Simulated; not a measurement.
## Calculated with an electronic-structure code: VO₂, relaxation

Launch command:

```bash
dft run input.yaml --threads 2 --pin off --max-ram 4096MiB --backend cpu --events-out ev --progress --plain --runs-dir out
```

input.yaml:

```yaml
crystal:
  lattice:
    - [4.60952164, 0.0, 0.0]
    - [0.0, 4.60952164, 0.0]
    - [0.0, 0.0, 3.03007678]
  atoms:
    - { symbol: V, position: [0.0, 0.0, 0.0], spin: 1.0 }
    - { symbol: V, position: [0.5, 0.5, 0.5], spin: 1.0 }
    - { symbol: O, position: [0.304, 0.304, 0.0] }
    - { symbol: O, position: [0.696, 0.696, 0.0] }
    - { symbol: O, position: [0.804, 0.196, 0.5] }
    - { symbol: O, position: [0.196, 0.804, 0.5] }
  symmetry: { detect: false, time_reversal: true }
kpoints:
  mp_grid: { grid: [5, 5, 8], shift: [0, 0, 0] }
magnetization:
  spin_polarized: true
scf:
  occupations: { method: fermi_dirac, width: 0.089 }
  lower_state_search: "off"
hamiltonian:
  pseudopotentials: { kind: paw }
  xc: pbe
  hubbard:
    projectors: all-electron-ortho-atomic
    sites: [{ species: V, l: d, u_eff: 6.83 }]
basis:
  ecutwfc: 420
  fft_grid_basis: typed
relax:
  max_steps: 40
output:
  forces: true
  stress: true
  eigenvalues: true
  bader: true
  populations: true
  elf: true
  write_potential: true
  volumetric_format: npy
  dos:
    e_range: [-12, 8]
    de: 0.05
    projected: { site_lists: { O: [O], V: [V] } }
  write_density: true
checkpoint:
  read: saved_state
```

Origin of the cell: a known structure type with other elements, at an estimated volume, so it need not be a known compound.

The saved state is a converged single point of the same cell, with its larger moments on V1 up, V2 up.

The program first moved the atoms by about 0.01 Å at random, to leave a saddle point that the symmetry would hold.

Steps:

| step | ΔF (meV/atom) | max force component (eV/Å) | SCF iterations | step was |
| --- | --- | --- | --- | --- |
| 1 | 0.0 | 0.295 | 12 | accepted |
| 2 | -1.4 | 0.173 | 6 | accepted |
| 3 | -2.3 | 0.023 | 7 | accepted |
| 4 | -2.3 | 0.001 | 7 | accepted |

The starting structure.

Space group P4_2/mnm (No. 136); the run's cell has a = 4.610 Å, b = 4.610 Å, c = 3.030 Å, α = 90.00°, β = 90.00°, γ = 90.00°. Shortest distances: O–V 1.98 Å, O–O 2.56 Å, V–V 3.03 Å.

After:

Space group P4_2/mnm (No. 136); the run's cell has a = 4.610 Å, b = 4.610 Å, c = 3.030 Å, α = 90.00°, β = 90.00°, γ = 90.00°. Shortest distances: O–V 1.96 Å, O–O 2.59 Å, V–V 3.03 Å.

```xyz
6
Lattice="4.6095 0.0000 0.0000 0.0000 4.6095 0.0000 0.0000 0.0000 3.0301" Properties=species:S:1:pos:R:3 pbc="T T T"
V     0.0008    0.0045    0.0031
V     2.3056    2.3093    1.5182
O     1.3893    1.3930    0.0031
O     3.2219    3.2258    0.0031
O     3.6941    0.9211    1.5182
O     0.9171    3.6977    1.5182
```

| Property | Result |
| --- | --- |
| Free energy lowered by | 2.3 meV/atom |
| Final pressure | -8.61 GPa |
| Relaxation steps listed | 4 |
| Site moments at the end (small spheres, which read low) | V1 +0.9, V2 +0.9 μB |
| Total moment | 2.00 μB |

Caveats: the SCF threshold is looser than advised for a stress; the displaced walk ended near the symmetry of the start; the magnetic state was chosen at the start cell and may not be the lowest after relaxing; the program displaced the start to leave a saddle point.

Time: 4.2 min on 2 threads of Intel(R) Xeon(R) Platinum 8259CL CPU @ 2.50GHz (Skylake/Cascade Lake) (shared host), peak memory 0.77 GiB, from a saved density.
